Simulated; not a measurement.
Level of theory: DFT PBE, scalar-relativistic, plane waves, PAW. All cells share a 420 eV cutoff and Γ-centred k meshes spaced at most about 0.3 Å⁻¹ (about 0.25 or finer for metals, 2π included). Spin is collinear.

Each guess is relaxed in cell and atoms at zero pressure, on a coarse mesh first where it starts far from rest and then on a converged one. The steps can't lower the symmetry of the start, but it can rise. Energies are static (0 K, no zero-point motion).

Two unrelaxed guesses for ZrVTe₃:

A. (collinear spin from parallel moments)

```
Zr V Te
1.0
     5.21767    0.00000    0.00000
     0.00000    5.21767    0.00000
     0.00000    0.00000    5.21767
Zr V Te
1 1 3
Cartesian
  2.6088 2.6088 2.6088
  0.0000 0.0000 0.0000
  0.0000 2.6088 2.6088
  2.6088 0.0000 2.6088
  2.6088 2.6088 0.0000
```

B. (collinear spin from parallel moments)

```
Zr V Te
1.0
     4.72638    0.00000    0.00000
     0.00000    4.72638    0.00000
     0.00000    0.00000    4.91649
Zr V Te
1 1 3
Direct
  0.50000 0.50000 0.50000
  0.00000 0.00000 0.00000
  0.00000 0.00000 0.50000
  0.50000 0.00000 0.00000
  0.00000 0.50000 0.00000
```

Problem. Do they relax into the same structure? If not, which is lower?

Solution. No. B ends lower, by 48 meV/atom. A: Pm-3m at 28.4 Å³/atom → Pm-3m (cubic perovskite type) at 34.6 Å³/atom; B: P4/mmm at 22.0 Å³/atom → Pm-3m (cubic perovskite type) at 28.3 Å³/atom. Counting Te atoms around V and Zr (those within 1.25 times the shortest such distance or 1.15 times the sum of covalent radii, 1.27 where that leaves under three; the shortest distance is added where it exceeds 1.18 times the sum of covalent radii), the end of A has Zr 6, V 12 from 3.9 Å and the end of B has Zr 12, V 6. End of A. Conventional cell: a = 5.574 Å. Zr is surrounded by 6 Te at 2.79 Å; around V lie 12 Te at 3.94 Å; Te has 2 Zr at 2.79 Å, 4 V at 3.94 Å and 8 Te at 3.94 Å. End of B. Conventional cell: a = 5.213 Å. Around Zr lie 12 Te at 3.69 Å; V is surrounded by 6 Te at 2.61 Å; Te has 2 V at 2.61 Å, 4 Zr at 3.69 Å and 8 Te at 3.69 Å.

Ends held by symmetry can be saddle points. Neither end is the lowest form computed: that has space group P2_1/m (No. 11) and lies 0.88 eV/atom below the better end. Even the lowest of the cells shown lies +0.30 eV/atom against the elements. Spin–orbit coupling, which can matter for Te, is left out. Another magnetic order may lie lower. Some types were kept out of the candidates beforehand, so the set may lack a known form.
